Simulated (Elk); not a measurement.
# HoSe (Fm-3m) in Elk: further runs, part 2 of 2

Elk 11.2.3 (patched build). Earlier steps stand in the parts before.

**3. Bands dos, LDA+U, collinear spin, ferromagnetic start**

Input file elk.in:

```
tasks
  0
  21
  10

xctype
  3

rgkmax
  8.0

gmaxvr
  14.0

lmaxapw
  9

lmaxo
  8

nrmtscf
  1.5

nempty
  12

epspot
  1e-06

epsengy
  1e-05

maxscl
  120

stype
  0

swidth
  0.001837466

spinpol
  .true.

reducebf
  0.5

dft+u
  1 1
  1 3 0.293995 0.025725

wplot
  200 100 1
  -0.6 0.5

plot1d
  10 80
  0.0 0.0 0.0
  0.5 0.0 0.5
  0.5 0.25 0.75
  0.375 0.375 0.75
  0.0 0.0 0.0
  0.5 0.5 0.5
  0.625 0.25 0.625
  0.5 0.25 0.75
  0.5 0.5 0.5
  0.375 0.375 0.75

sppath
  './'

avec
  0.00000000000 5.36682187268 5.36682187268
  5.36682187268 0.00000000000 5.36682187268
  5.36682187268 5.36682187268 0.00000000000

atoms
  2
  'Ho.in'
  1
  0.5000000000 0.5000000000 0.5000000000   0.000 0.000 4.000
  'Se.in'
  1
  0.0000000000 0.0000000000 0.0000000000   0.000 0.000 0.000

ngridk
  6 6 6
```

Input file Ho.in:

```
 'Ho'                                       : spsymb
 'holmium'                                  : spname
  -67.0000                                  : spzn
   300649.5814                              : spmass
  0.244339E-06    2.7700    51.3086    700    : rminsp, rmt, rmaxsp, nrmt
  20                                        : nstsp
   1   0   1   2.00000  T                   : nsp, lsp, ksp, occsp, spcore
   2   0   1   2.00000  T
   2   1   1   2.00000  T
   2   1   2   4.00000  T
   3   0   1   2.00000  T
   3   1   1   2.00000  T
   3   1   2   4.00000  T
   3   2   2   4.00000  T
   3   2   3   6.00000  T
   4   0   1   2.00000  T
   4   1   1   2.00000  T
   4   1   2   4.00000  T
   4   2   2   4.00000  T
   4   2   3   6.00000  T
   4   3   3   6.00000  F
   4   3   4   5.00000  F
   5   0   1   2.00000  F
   5   1   1   2.00000  F
   5   1   2   4.00000  F
   6   0   1   2.00000  F
   1                                        : apword
    0.1500   0  F                           : apwe0, apwdm, apwve
   0                                        : nlx
   7                                        : nlorb
   0   2                                    : lorbl, lorbord
    0.1500   0  F                           : lorbe0, lorbdm, lorbve
    0.1500   1  F
   1   2                                    : lorbl, lorbord
    0.1500   0  F                           : lorbe0, lorbdm, lorbve
    0.1500   1  F
   2   2                                    : lorbl, lorbord
    0.1500   0  F                           : lorbe0, lorbdm, lorbve
    0.1500   1  F
   3   2                                    : lorbl, lorbord
    0.1500   0  F                           : lorbe0, lorbdm, lorbve
    0.1500   1  F
   3   2                                    : lorbl, lorbord
    0.1500   0  F                           : lorbe0, lorbdm, lorbve
   -0.1044   0  T
   0   2                                    : lorbl, lorbord
    0.1500   0  F                           : lorbe0, lorbdm, lorbve
   -1.8527   0  T
   1   2                                    : lorbl, lorbord
    0.1500   0  F                           : lorbe0, lorbdm, lorbve
   -0.9014   0  T
```

Input file Se.in:

```
 'Se'                                       : spsymb
 'selenium'                                 : spname
  -34.0000                                  : spzn
   143935.2749                              : spmass
  0.342997E-06    2.3700    37.1314    500    : rminsp, rmt, rmaxsp, nrmt
  12                                        : nstsp
   1   0   1   2.00000  T                   : nsp, lsp, ksp, occsp, spcore
   2   0   1   2.00000  T
   2   1   1   2.00000  T
   2   1   2   4.00000  T
   3   0   1   2.00000  T
   3   1   1   2.00000  T
   3   1   2   4.00000  T
   3   2   2   4.00000  F
   3   2   3   6.00000  F
   4   0   1   2.00000  F
   4   1   1   2.00000  F
   4   1   2   2.00000  F
   1                                        : apword
    0.1500   0  F                           : apwe0, apwdm, apwve
   0                                        : nlx
   5                                        : nlorb
   0   2                                    : lorbl, lorbord
    0.1500   0  F                           : lorbe0, lorbdm, lorbve
    0.1500   1  F
   1   2                                    : lorbl, lorbord
    0.1500   0  F                           : lorbe0, lorbdm, lorbve
    0.1500   1  F
   2   2                                    : lorbl, lorbord
    0.1500   0  F                           : lorbe0, lorbdm, lorbve
    0.1500   1  F
   2   2                                    : lorbl, lorbord
    0.1500   0  F                           : lorbe0, lorbdm, lorbve
   -1.9444   0  T
   0   2                                    : lorbl, lorbord
    0.1500   0  F                           : lorbe0, lorbdm, lorbve
   -0.6402   0  T
```

Potentials or basis: APW+lo.

Command:

```bash
$ OMP_NUM_THREADS=4 elk
```

INFO.OUT:

```text
┌─────────────────────────┐
│ Elk code version 11.2.3 │
└─────────────────────────┘

All units are atomic (Hartree, Bohr, etc.)

┌─────────────────────────────────────────────────┐
│ Ground-state run starting from atomic densities │
└─────────────────────────────────────────────────┘

Lattice vectors :
   0.000000000       5.366821873       5.366821873
   5.366821873       0.000000000       5.366821873
   5.366821873       5.366821873       0.000000000

Reciprocal lattice vectors :
 -0.5853730062      0.5853730062      0.5853730062
  0.5853730062     -0.5853730062      0.5853730062
  0.5853730062      0.5853730062     -0.5853730062

Unit cell volume      :    309.1587473
Brillouin zone volume :   0.8023393017

Muffin-tin inner radius fraction :   0.1000000000E-01

Nuclei treated as point charges

Species : 1 (Ho)
 parameters loaded from : Ho.in
 name : holmium
 nuclear charge    :   -67.00000000
 electronic charge :    67.00000000
 atomic mass :    300649.5814
 muffin-tin radius :    2.770000000
 number of radial points in muffin-tin :   1049
 inner part over the whole radius :   0.9980953977E-02
 number on inner part of muffin-tin    :    759
 approximate nuclear radius :   0.9754464560E-04
 number of mesh points to nuclear radius :    404
 atomic positions (lattice), magnetic fields (Cartesian) :
  1 :   0.00000000  0.00000000  0.00000000    0.00000000  0.00000000  4.00000000

Species : 2 (Se)
 parameters loaded from : Se.in
 name : selenium
 nuclear charge    :   -34.00000000
 electronic charge :    34.00000000
 atomic mass :    143935.2749
 muffin-tin radius :    2.370000000
 number of radial points in muffin-tin :    749
 inner part over the whole radius :   0.9837338405E-02
 number on inner part of muffin-tin    :    535
[... 92 lines left out ...]
 nuclear-nuclear             :     -1436.9011196332
 electron-nuclear            :     -33956.633470277
 Madelung                    :     -18401.226059904
 xc potential                :     -265.30955207220
 xc effective B-field        :    -0.67284044017803
 external B-field            :      0.0000000000000
 exchange                    :     -333.74095394302
 correlation                 :     -9.6889491324868
 DFT+U                       :     0.92534013595718
[... 26 lines left out ...]
Moments :
 interstitial                :  -0.2159699032
 muffin-tins
  species : 1 (Ho)
   atom 1                    :   -7.382903711
  species : 2 (Se)
   atom 1                    :  -0.1483391376E-01
 total in muffin-tins        :   -7.397737625
 total moment                :   -7.613707528

┌─────────────────┐
│ Loop number : 2 │
└─────────────────┘

Energies :
 Fermi                       :     0.29938236000402
 sum of occupied eigenvalues :     -9150.6494139230
 electron kinetic            :      16289.674833985
 core electron kinetic       :      15841.124978839
 Coulomb                     :     -30988.384314038
 Coulomb potential           :     -25167.402383025
 nuclear-nuclear             :     -1436.9011196332
 electron-nuclear            :     -33963.512748659
 Madelung                    :     -18404.683122525
 xc potential                :     -272.23345618568
 xc effective B-field        :    -0.70441072103104
 external B-field            :      0.0000000000000
 exchange                    :     -333.87876645623
 correlation                 :     -9.6897858786945
 DFT+U                       :     0.93630200903380
[... 26 lines left out ...]
Moments :
 interstitial                :  -0.2496380922
 muffin-tins
  species : 1 (Ho)
   atom 1                    :   -7.535129500
  species : 2 (Se)
   atom 1                    :  -0.1432347178E-01
 total in muffin-tins        :   -7.549452972
 total moment                :   -7.799091064

RMS change in Kohn-Sham potential (target) :    1.811253856     (  0.1000000000E-05)
Absolute change in total energy (target)   :   0.1821816625E-01 (  0.1000000000E-04)

[... 30 loops left out; their totals and residuals stand in TOTENERGY.OUT and RMSDVS.OUT ...]

┌──────────────────┐
│ Loop number : 33 │
└──────────────────┘

Energies :
 Fermi                       :     0.26375902787753
 sum of occupied eigenvalues :     -9138.7757480215
 electron kinetic            :      16366.492827201
 core electron kinetic       :      15839.787274324
 Coulomb                     :     -31066.759978941
 Coulomb potential           :     -25042.472496150
 nuclear-nuclear             :     -1436.9011196332
 electron-nuclear            :     -34244.994655094
 Madelung                    :     -18545.523730866
 xc potential                :     -462.63667131562
 xc effective B-field        :    -0.15940778880080
 external B-field            :      0.0000000000000
 exchange                    :     -339.02521635060
 correlation                 :     -9.8587249948889
 DFT+U                       :      1.4607039825270
[... 26 lines left out ...]
Moments :
 interstitial                :  -0.3974384243E-02
 muffin-tins
  species : 1 (Ho)
   atom 1                    :   -3.043648957
  species : 2 (Se)
   atom 1                    :   0.1983745887E-01
 total in muffin-tins        :   -3.023811498
 total moment                :   -3.027785882

RMS change in Kohn-Sham potential (target) :   0.2868506091E-07 (  0.1000000000E-05)
Absolute change in total energy (target)   :   0.2441449396E-05 (  0.1000000000E-04)

Convergence targets achieved

┌──────────────────┐
│ Loop number : 34 │
└──────────────────┘

Energies :
 Fermi                       :     0.26375904680285
 sum of occupied eigenvalues :     -9138.7757461936
 electron kinetic            :      16366.492827387
 core electron kinetic       :      15839.787275331
 Coulomb                     :     -31066.759976726
 Coulomb potential           :     -25042.472497627
 nuclear-nuclear             :     -1436.9011196332
 electron-nuclear            :     -34244.994649165
 Madelung                    :     -18545.523727913
 xc potential                :     -462.63666817427
 xc effective B-field        :    -0.15940779305485
 external B-field            :      0.0000000000000
 exchange                    :     -339.02521624722
 correlation                 :     -9.8587249917622
 DFT+U                       :      1.4607039718558
[... 26 lines left out ...]
Moments :
 interstitial                :  -0.3974540271E-02
 muffin-tins
  species : 1 (Ho)
   atom 1                    :   -3.043649057
  species : 2 (Se)
   atom 1                    :   0.1983771449E-01
 total in muffin-tins        :   -3.023811342
 total moment                :   -3.027785883

┌──────────────────────────────┐
│ Self-consistent loop stopped │
└──────────────────────────────┘

Wrote STATE.OUT
```

It took 2.7 min on 4 threads of Arm Neoverse N1, shared host; peak memory 0.58 GiB.

What came out:

```yaml
Free_energy: -409468.5158 eV
Band_gap_along_the_path: none (metal or under the smearing width)
Net_moment: -3.03 μB per cell
Site_moments: Ho -3.04; Se +0.02 μB
Density_of_states_at_the_Fermi_level: 0.50 states/eV per cell
```

Levels at the corners of the path, in eV from the Fermi level:
Spin up:
| point | band 15 | band 16 | band 17 | band 18 | band 19 | band 20 |
| --- | --- | --- | --- | --- | --- | --- |
| Γ | 0.27 | 0.28 | 0.29 | 2.20 | 2.20 | 2.20 |
| X | -0.52 | -0.29 | -0.26 | -0.15 | 4.20 | 4.87 |
| W | -0.54 | -0.52 | -0.45 | 3.23 | 3.23 | 4.76 |
| K | -0.55 | -0.51 | -0.43 | 1.65 | 5.53 | 5.65 |
| Γ | 0.27 | 0.28 | 0.29 | 2.20 | 2.20 | 2.20 |
| L | -0.54 | -0.50 | -0.49 | 3.79 | 5.25 | 5.58 |
| U | -0.53 | -0.51 | -0.45 | 1.65 | 5.53 | 5.65 |
| W | -0.54 | -0.52 | -0.45 | 3.23 | 3.23 | 4.76 |
| L | -0.54 | -0.50 | -0.49 | 3.79 | 5.25 | 5.58 |
| K | -0.55 | -0.51 | -0.43 | 1.65 | 5.53 | 5.65 |
Spin down:
```
point  band 18  band 19  band 20  band 21  band 22  band 23
    Γ    -0.57    -0.57    -0.56     1.99     1.99     1.99
    X    -1.84    -1.37    -1.34    -0.29     4.02     4.59
    W    -1.83    -1.82    -1.80     3.07     3.07     4.54
    K    -1.83    -1.81    -1.71     1.49     5.31     5.40
    Γ    -0.57    -0.57    -0.56     1.99     1.99     1.99
    L    -1.84    -1.82    -1.80     3.66     4.99     5.23
    U    -1.84    -1.83    -1.69     1.49     5.31     5.40
    W    -1.83    -1.82    -1.80     3.07     3.07     4.54
    L    -1.84    -1.82    -1.80     3.66     4.99     5.23
    K    -1.83    -1.81    -1.71     1.49     5.31     5.40
```

States per cell in windows of 1 eV (zero at the Fermi level; states under -8 eV left out):
```csv
from (eV),up,down,Ho1_f_down,Ho1_f_up,Ho1_d_down,Ho1_d_up,Se2_p_up,Se2_p_down
-8.0,0.00,0.00,0.00,0.00,0.00,0.00,0.00,0.00
-7.0,0.00,0.00,0.00,0.00,0.00,0.00,0.00,0.00
-6.0,0.02,0.04,0.00,0.00,0.00,0.00,0.01,0.01
-5.0,0.75,0.82,0.04,0.01,0.04,0.03,0.32,0.33
-4.0,1.15,3.80,2.59,0.02,0.10,0.09,0.57,0.60
-3.0,1.09,2.00,1.29,0.08,0.06,0.08,0.56,0.39
-2.0,1.00,3.31,2.99,0.98,0.03,0.00,0.00,0.14
-1.0,2.98,0.02,0.01,2.82,0.00,0.02,0.04,0.01
0.0,0.06,0.07,0.00,0.02,0.02,0.01,0.00,0.00
1.0,0.26,0.31,0.01,0.01,0.10,0.08,0.02,0.02
2.0,0.63,0.66,0.02,0.03,0.21,0.19,0.05,0.05
3.0,0.37,0.41,0.01,0.01,0.15,0.12,0.02,0.02
4.0,1.19,1.33,0.02,0.03,0.53,0.42,0.06,0.07
5.0,1.51,1.54,0.02,0.05,0.76,0.67,0.10,0.11
6.0,1.10,0.79,0.01,0.13,0.39,0.51,0.04,0.03
7.0,3.09,0.63,0.01,2.40,0.18,0.26,0.05,0.05
```

Eigenvalues of the final occupation matrices:
| site | spin | trace | eigenvalues |
| --- | --- | --- | --- |
| atom 1 | 1 | 1.00 | 1.00 |
| atom 1 | 2 | 1.00 | 1.00 |
| atom 1 | 1 | 1.00 | 1.00 |
| atom 1 | 2 | 2.00 | 2.00 |
| atom 1 | 1 | 2.00 | 2.00 |
| atom 1 | 2 | 1.00 | 1.00 |
| atom 1 | 1 | 2.00 | 2.00 |
| atom 1 | 2 | 2.00 | 2.00 |

Caveat: no other magnetic states were tried; the magnetic or orbital state may not be the lowest; the moments came out against the seed fields; their overall sign has no meaning; spin-orbit coupling is left out, which moves the levels of the heavy elements.
